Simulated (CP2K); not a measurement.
CrN:

```
Cr N
1.0
     2.50869    0.00000    0.00000
     0.00000    2.50869    0.00000
     0.00000    0.00000    2.50869
Cr N
1 1
Direct
  0.50000 0.50000 0.50000
  0.00000 0.00000 0.00000
```

The cell was built by a generator and needn't be a form met in nature.

Base run:

```yaml
Program: CP2K 2026.2
Functional: PBE
Potentials_or_basis: GTH_POTENTIALS Cr GTH-PBE-q14; POTENTIAL_UZH N GTH-PBE-q5; TZVP-MOLOPT-SR-GTH, TZVP-MOLOPT-PBE-GTH basis
Density_cutoff: 6803 eV
k_mesh: 11 × 11 × 11
Occupations: fermi-dirac, width 0.05 eV
Spin: collinear spin, ferromagnetic start
Starting_moments: "[3.0, 0.0] μB"
```

Its results: band gap on the k mesh none (metal or under the smearing width); pressure 1.6 GPa; net moment 0.95 μB per cell; site moments Cr +1.22; N -0.27 μB.

Problem. The run is repeated on the same cell with these changes: functional from PBE to PBEsol; occupations from fermi-dirac, width 0.05 eV to fermi-dirac, width 0.1 eV. What comes out?

Solution. Band gap on the k mesh none (metal or under the smearing width); pressure -9.8 GPa; net moment 0.92 μB per cell; site moments Cr +1.14; N -0.22 μB.

Caveats: the basis of atomic orbitals isn't converged, which shifts pressures, moduli and gaps; a cell with one magnetic atom can't hold antiferromagnetic order, which such compounds often take; the potentials were made for another functional, which shifts forces and pressure (some runs).

Not every run made on this cell is shown here.

Wall times with 2 atoms in the input: PBEsol band structure, 4.4 min on one thread of Intel Xeon Platinum 8259CL (Skylake/Cascade Lake); PBE single point, 4.6 min on one thread of Arm Neoverse V2. Launch command of the longer: `OMP_NUM_THREADS=1 cp2k.psmp -i crn_scf.inp -o crn_scf.out`. Each time covers all that its run computed. The hosts were shared with other jobs, which can slow a run.
